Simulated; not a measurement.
# Mg5SiN2: computed properties

All numbers below come from DFT PBE, scalar-relativistic, plane waves, PAW.

Cutoff 420 eV; k points 10×10×4 on the computed 16-atom cell (Γ-centred); Gaussian smearing, width 0.10 eV; no spin polarisation.

The structure is relaxed at this level of theory with its symmetry kept, and needn't be the ground state of this composition.

```cif
data_structure
_symmetry_space_group_name_H-M 'Cmcm'
_symmetry_Int_Tables_number 63
_cell_length_a 3.7155
_cell_length_b 11.2791
_cell_length_c 13.5882
_cell_angle_alpha 90.000
_cell_angle_beta 90.000
_cell_angle_gamma 90.000
_cell_volume 569.44
loop_
_atom_site_label
_atom_site_type_symbol
_atom_site_symmetry_multiplicity
_atom_site_Wyckoff_symbol
_atom_site_fract_x
_atom_site_fract_y
_atom_site_fract_z
_atom_site_occupancy
Mg1 Mg 8 f 0.00000 0.03296 0.90750 1
Mg2 Mg 8 f 0.00000 0.29093 0.93298 1
Mg3 Mg 4 c 0.50000 0.33453 0.75000 1
Si1 Si 4 c 0.00000 0.16299 0.75000 1
N1 N 8 f 0.50000 0.36385 0.96351 1
```

| Quantity | Value |
| --- | --- |
| Space group | Cmcm (No. 63) |
| Volume per atom | 17.80 Å³ |
| Formation energy from the elements' standard states (uncorrected) | -0.265 eV/atom |
| Kohn–Sham band gap | none (metal) |
| Density of states at the Fermi level | 2.2 states/eV per cell |

The cell was found from a proposed guess, not taken from experiment.

Wall time of the runs with 16 atoms in the input, where recorded: PBE cell relaxation (2 runs), 74 s to 9.6 min each; PBE single point, 6.2 min. They ran on one thread of Intel Xeon Platinum 8259CL (Skylake/Cascade Lake). Each time covers all that its run computed. The hosts were shared, so the times are rough. The program was a development build.
